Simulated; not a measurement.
The calculation used DFT PBE, scalar-relativistic, plane waves, PAW. All cells share a 420 eV cutoff and Γ-centred k meshes spaced at most about 0.3 Å⁻¹ (about 0.25 or finer for metals, 2π included). No spin polarisation.

These are static total energies at zero pressure.

Two relaxed structures of Ta4In3:

A.

Space group I4/mmm (No. 139). a = 3.265 Å, b = 3.265 Å, c = 28.671 Å, α = 90.00°, β = 90.00°, γ = 90.00°
| atom | site | symmetry | x | y | z |
| --- | --- | --- | --- | --- | --- |
| Ta | 4e | 4mm | 0.5000 | 0.5000 | 0.3366 |
| Ta | 4e | 4mm | 0.0000 | 0.0000 | 0.2783 |
| In | 4e | 4mm | 0.5000 | 0.5000 | 0.0940 |
| In | 2a | 4/mmm | 0.0000 | 0.0000 | 0.0000 |

B.

Space group Fmmm (No. 69). a = 3.401 Å, b = 4.893 Å, c = 35.565 Å, α = 90.00°, β = 90.00°, γ = 90.00°
| atom | site | symmetry | x | y | z |
| --- | --- | --- | --- | --- | --- |
| Ta | 8i | mm2 | 0.0000 | 0.0000 | 0.1559 |
| Ta | 8i | mm2 | 0.0000 | 0.0000 | 0.2821 |
| In | 4a | mmm | 0.0000 | 0.0000 | 0.0000 |
| In | 8i | mm2 | 0.5000 | 0.0000 | 0.0853 |

Question: Which would you expect to be lower, and how large is the difference?

Answer: B is lower, by 8 meV/atom. A has space group I4/mmm (No. 139), 21.8 Å³/atom and no gap on its mesh; B has space group Fmmm (No. 69), 21.1 Å³/atom and no gap. Counting all near atoms (those within 1.25 times the shortest distance at each site; a plus sign parts nearer from farther groups; a slash parts the counts of unlike sites), A has Ta 13/8+5, In 12/13 and B has Ta 12/8+6, In 4+6/6+6. The denser one is the lower, and pressure would at first widen the difference. Even the lower one lies +0.14 eV/atom against the reference forms of the elements (uncorrected), so neither is stable at this level. Both come from invented guesses.

The k mesh leaves some 4 meV/atom of noise in the energy of each metallic cell. These runs have no spin–orbit coupling, which can matter for Ta. Cells relaxed within their symmetry can be saddle points.
